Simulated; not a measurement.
## Computed properties of Ba₃PbO (antiperovskite)

All numbers come from a plane-wave code. Simulation only: non-magnetic, and no claim that this is the phase found in nature.

The cell is antiperovskite Ba₃PbO; cell and atoms were relaxed with r2SCAN. Around Pb lie 12 Ba at 3.88 Å; around O lie 6 Ba at 2.74 Å; around Ba lie 2 O at 2.74 Å and 4 Pb at 3.88 Å.

Space group Pm-3m (No. 221). a = 5.487 Å, b = 5.487 Å, c = 5.487 Å, α = 90.00°, β = 90.00°, γ = 90.00°
```tsv
atom	site	symmetry	x	y	z
Pb	1a	m-3m	0.0000	0.0000	0.0000
O	1b	m-3m	0.5000	0.5000	0.5000
Ba	3c	4/mm.m	0.5000	0.5000	0.0000
```

Relaxed lattice by functional, symmetry kept:
```
functional  k mesh  a (Å)  volume (Å³/atom)
       PBE   4×4×4  5.514             33.54
    r2SCAN   4×4×4  5.487             33.03
    PBEsol   4×4×4  5.413             31.73
       LDA   4×4×4  5.343             30.51
```

Band edges at fixed r2SCAN geometry:

| level | k mesh | gap (eV) | kind | edges | least direct gap (eV) |
| --- | --- | --- | --- | --- | --- |
| LDA | 6×6×6 | none (overlap 0.12) | – | – | – |
| PBE | 6×6×6 | none (overlap 0.16) | – | – | – |
| PBE+SOC | 6×6×6 | 0.01 | indirect | R → Γ–X (0.33) | 0.06 |
| r2SCAN | 6×6×6 | none (overlap 0.20) | – | – | – |

All runs use a smearing of 0.02 eV.
Wave cutoffs: 420 eV, 500 eV (r2SCAN).
Points off the special ones are mesh points or PBE's searched band edges, reused at the other levels.

With r2SCAN the bands overlap by 0.20 eV (counted from 1, band 25 peaks at Γ and band 26 bottoms out at Γ–X (0.20 of the way from Γ)): no gap. PBE+SOC gives an indirect gap of 0.01 eV, from R to Γ–X (0.33 of the way from Γ); the least direct gap is 0.06 eV at Γ–X (0.33 of the way from Γ). (With 0.02 eV of smearing so small a gap leaves both edges partly filled, and it could close between the points sampled.)

The levels disagree on the kind of gap: indirect with PBE+SOC; no gap with LDA, PBE, r2SCAN.

Only the levels marked +SOC include spin-orbit coupling.

Overlapping bands make a metal at that level, for which these meshes are coarse; small forces, stresses and energy differences are uncertain. A small overlap in a semilocal functional can be an artefact that a hybrid or GW lifts.

Small gaps with spin-orbit coupling can be splittings of inverted bands, not the fundamental gap; semilocal functionals often invert bands that the real crystal keeps in order.

Cost: 8 timed runs behind this (inputs of 5 atoms) took 3.2 to 13 s of wall time each (median 7.4 s), on 2 threads of AMD EPYC 7R13 (Zen 3), plus one NVIDIA H100 GPU for one of the runs. For example: LDA single point, 3.2 s on 2 threads; PBE band structure, 5.5 s on 2 threads; PBEsol relaxation, 6.4 s on 2 threads; PBE relaxation, 8 s on 2 threads; LDA relaxation, 9 s on 2 threads; r2SCAN relaxation, 13 s on 2 threads. Launch command of the longest: `dft run input.yaml --threads 2 --pin off --max-ram 20275MiB --backend cpu --events-out ev --progress --plain --runs-dir out`. Each time covers all that its run computed. The hosts were shared with other jobs. The program was a development build.
